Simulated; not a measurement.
Method: DFT PBE, scalar-relativistic, plane waves, PAW. Settings: cutoff 420 eV, Γ-centred meshes spaced at most about 0.3 Å⁻¹, and about 0.25 Å⁻¹ or finer for metals (2π included), Gaussian smearing. No spin polarisation in the final relaxations.

These are static total energies at zero pressure. All come from trial cells, and lower structures may exist.

Question: Which of these relaxed structures of Li₆Sn is the lowest in energy?
A.

```xyz
7
Lattice="-3.4276 3.4276 3.4276 3.4276 -3.4276 3.4276 3.4276 3.4276 -3.4276" Properties=species:S:1:pos:R:3 pbc="T T T"
Li    1.7138    0.0000    3.4276
Li    1.7138    3.4276    0.0000
Li    3.4276    1.7138    0.0000
Li    0.0000    1.7138    3.4276
Li    0.0000    3.4276    1.7138
Li    3.4276    0.0000    1.7138
Sn    0.0000    0.0000    0.0000
```

B.

```xyz
7
Lattice="-4.0487 4.0487 4.0487 4.0487 -4.0487 4.0487 4.0487 4.0487 -4.0487" Properties=species:S:1:pos:R:3 pbc="T T T"
Li    0.0000    0.0000    5.5153
Li    0.0000    0.0000    2.5822
Li    0.0000    5.5153    0.0000
Li    0.0000    2.5822    0.0000
Li    5.5153    0.0000    0.0000
Li    2.5822    0.0000    0.0000
Sn    0.0000    0.0000    0.0000
```

Answer: B. It has space group Im-3m (No. 229); the next, A, with space group Im-3m (No. 229), lies 90 meV/atom higher. Counting all near atoms (those within 1.25 times the shortest distance at each site; a plus sign parts nearer from farther groups), the lowest has Li 1+1, Sn 6 and the next has Li 4, Sn 24. Even the lowest lies +0.29 eV/atom against the elements.

Cells relaxed within their symmetry can be saddle points. Some candidate types were left out of the draw beforehand, so a known form may be missing.

Of two of the runs behind this (PBE cell relaxation; inputs of 7 atoms), the shorter needed 15 s of wall time and the longer 17 s, on one thread of AMD EPYC 7R13 (Zen 3). Launch command: `dft run input.yaml --threads 1 --pin off --max-ram 2560MiB --backend cpu --events-out ev --progress --plain --runs-dir out`. The hosts were shared, and the program was a development build.
